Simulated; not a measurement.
InGaN2, ordered on the wurtzite lattice (P3m1) with 4 atoms a cell, relaxed with r2SCAN: 4 runs, each a calculation of independent-particle optics. The symmetry is P3m1 (No. 156, trigonal); a = 3.359 Å, c = 5.505 Å in the conventional setting, 13.45 Å³ an atom. Ga is surrounded by 4 N at 1.92–2.03 Å; In is surrounded by 4 N at 2.10–2.18 Å; N is surrounded by 1 Ga at 1.92 Å and 3 In at 2.10 Å; N is surrounded by 3 Ga at 2.03 Å and 1 In at 2.18 Å. Computed, not measured; no magnetism was allowed, and whether the structure is a known phase isn't checked.

```xyz
4
Lattice="3.3594 0.0000 0.0000 -1.6797 2.9093 0.0000 0.0000 0.0000 5.5048" Properties=species:S:1:pos:R:3 pbc="T T T"
Ga    0.0000    1.9395    0.0133
In    1.6797    0.9698    2.7539
N     0.0000    1.9395    1.9360
N     1.6797    0.9698    4.9302
```

On meshes this coarse, single peaks can be features of the mesh. No local fields, no excitons; the zone sum runs over the cells of the mesh, and ε∞ includes the bands left out of the spectrum. Up to four peaks are listed, those above 15 % of the tallest and inside the complete range; the four can differ from row to row. Rows marked drawn have settings drawn at random (some not listed).

```csv
functional,k mesh,broadening (eV),scissors (eV),range (eV),settings,direct gap on the mesh before scissors (eV),ε∞ xx,ε∞ yy,ε∞ zz,complete up to (eV),tallest peaks of mean ε₂ (eV)
r2SCAN,6×6×4,0.1,0.00,0–12,chosen,0.67,6.88,6.88,7.05,12.0,7.95 10.35 10.80 11.20
PBE,6×6×4,0.1,1.06 (to HSE06),0–12,chosen,0.35,6.51,6.51,6.66,12.0,6.65 8.45 10.75 11.55
r2SCAN,6×6×4,0.25,1.00,2–6,drawn,0.67,5.78,5.78,5.98,6.0,none
```

Q: Estimate from these rows what the further settings give.

| functional | k mesh | broadening (eV) | scissors (eV) | range (eV) | settings |
| --- | --- | --- | --- | --- | --- |
| PBE | 6×6×4 | 0.1 | 0.00 | 0–12 | chosen |

A:
```tsv
functional	k mesh	broadening (eV)	scissors (eV)	range (eV)	settings	direct gap on the mesh before scissors (eV)	ε∞ xx	ε∞ yy	ε∞ zz	complete up to (eV)	tallest peaks of mean ε₂ (eV)
PBE	6×6×4	0.1	0.00	0–12	chosen	0.35	8.46	8.46	8.26	12.0	5.60 7.40 9.65 10.50
```

The runs are scalar-relativistic, without spin-orbit coupling.

Time and hardware: 4 timed runs behind this (inputs of 4 atoms) took 16 to 48 s of wall time each, on 4 threads of Intel Xeon Platinum 8488C (Sapphire Rapids). Launch command: `dft run input.yaml --threads 4 --pin off --max-ram 3686MiB --backend cpu --events-out ev --progress --plain --runs-dir out`. The hosts were shared with other jobs. The program was a development build.
